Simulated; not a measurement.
AlIn₃Sb₄ as one 8-atom ordering (R3m) on the zincblende lattice, relaxed with r2SCAN. The symmetry is R3m (No. 160, trigonal); a = 4.569 Å, c = 44.752 Å in the conventional setting, 33.71 Å³ an atom. Al is surrounded by 4 Sb at 2.67–2.75 Å; In is surrounded by 4 Sb at 2.82–2.84 Å; In is surrounded by 4 Sb at 2.81–2.83 Å; In is surrounded by 4 Sb at 2.82–2.83 Å; Sb is surrounded by 3 Al at 2.75 Å and 1 In at 2.84 Å; Sb is surrounded by 4 In at 2.82–2.83 Å; Sb is surrounded by 4 In at 2.81–2.83 Å; Sb is surrounded by 1 Al at 2.67 Å and 3 In at 2.82 Å.

```cif
data_structure
_symmetry_space_group_name_H-M 'R3m:H'
_symmetry_Int_Tables_number 160
_cell_length_a 4.5688
_cell_length_b 4.5688
_cell_length_c 44.7523
_cell_angle_alpha 90.000
_cell_angle_beta 90.000
_cell_angle_gamma 120.000
_cell_volume 808.99
loop_
_atom_site_label
_atom_site_type_symbol
_atom_site_symmetry_multiplicity
_atom_site_Wyckoff_symbol
_atom_site_fract_x
_atom_site_fract_y
_atom_site_fract_z
_atom_site_occupancy
Al1 Al 3 a 0.00000 0.00000 0.00011 1
In1 In 3 a 0.66667 0.33333 0.08137 1
In2 In 3 a 0.33333 0.66667 0.16663 1
In3 In 3 a 0.00000 0.00000 0.25174 1
Sb1 Sb 3 a 0.66667 0.33333 0.01780 1
Sb2 Sb 3 a 0.33333 0.66667 0.10338 1
Sb3 Sb 3 a 0.00000 0.00000 0.18855 1
Sb4 Sb 3 a 0.66667 0.33333 0.27376 1
```

3 runs of a PAW code on this cell differ in the functional (and in the settings that go with it). Levels are in eV from each run's valence top; v1 is the last filled band, c1 the first empty one.

Run A, mean stress 0.0 GPa (compression positive):
```
point     v4     v3     v2     v1    c1    c2
    Γ  -0.51  -0.12   0.00   0.00  0.40  0.86
    T  -0.30  -0.30  -0.12  -0.12  0.81  1.14
   H₂  -2.03  -1.99  -1.83  -1.74  2.05  2.18
    L  -1.92  -1.87  -1.32  -1.21  1.39  1.75
   S₀  -2.08  -1.94  -1.87  -1.71  1.98  2.32
    F  -1.84  -1.68  -1.06  -1.01  0.88  1.41
```

Run B, mean stress +1.4 GPa (compression positive):
```
point     v4     v3     v2     v1    c1    c2
    Γ  -0.49  -0.13  -0.04   0.00  0.00  0.55
    T  -0.29  -0.29  -0.12  -0.12  0.49  0.82
   H₂  -1.95  -1.92  -1.76  -1.68  1.79  1.91
    L  -1.88  -1.84  -1.27  -1.17  1.15  1.47
   S₀  -2.00  -1.87  -1.80  -1.64  1.72  2.06
    F  -1.76  -1.61  -1.02  -0.97  0.57  1.18
```

Run C, mean stress -0.1 GPa (compression positive):
```
point     v4     v3     v2     v1    c1    c2
    Γ  -0.53  -0.09   0.00   0.00  0.66  1.13
    T  -0.31  -0.31  -0.13  -0.13  1.08  1.45
   H₂  -2.11  -2.06  -1.89  -1.80  2.38  2.50
    L  -1.98  -1.92  -1.38  -1.26  1.69  2.07
   S₀  -2.15  -2.01  -1.93  -1.76  2.30  2.66
    F  -1.92  -1.75  -1.08  -1.05  1.16  1.71
```

**Question.** Match the runs to PBE, r2SCAN, HSE06.

**Answer.** A is r2SCAN, B is PBE, C is HSE06. In order of the gap: PBE 0, r2SCAN 0.40, HSE06 0.66 eV.

Note: simulated data, non-magnetic, for a generated structure that need not be the stable one.

No spin-orbit coupling is included; it can move band edges with weight on the heavy atoms by tenths of an eV.

The stress of a hybrid is loosely converged in these runs.

Wall-clock times with 8 atoms in the input: PBE band structure, 52 s; r2SCAN single point, 58 s; PBE relaxation, 1.9 min; r2SCAN relaxation, 5.7 min; HSE06 single point, 14 min. They ran on 4 threads of Arm Neoverse N1. Launch command: `dft run input.yaml --threads 4 --pin off --max-ram 6451MiB --backend cpu --events-out ev --progress --plain --runs-dir out`. This isn't a like-for-like benchmark. The hosts were shared, so the times are rough. The program was a development build.
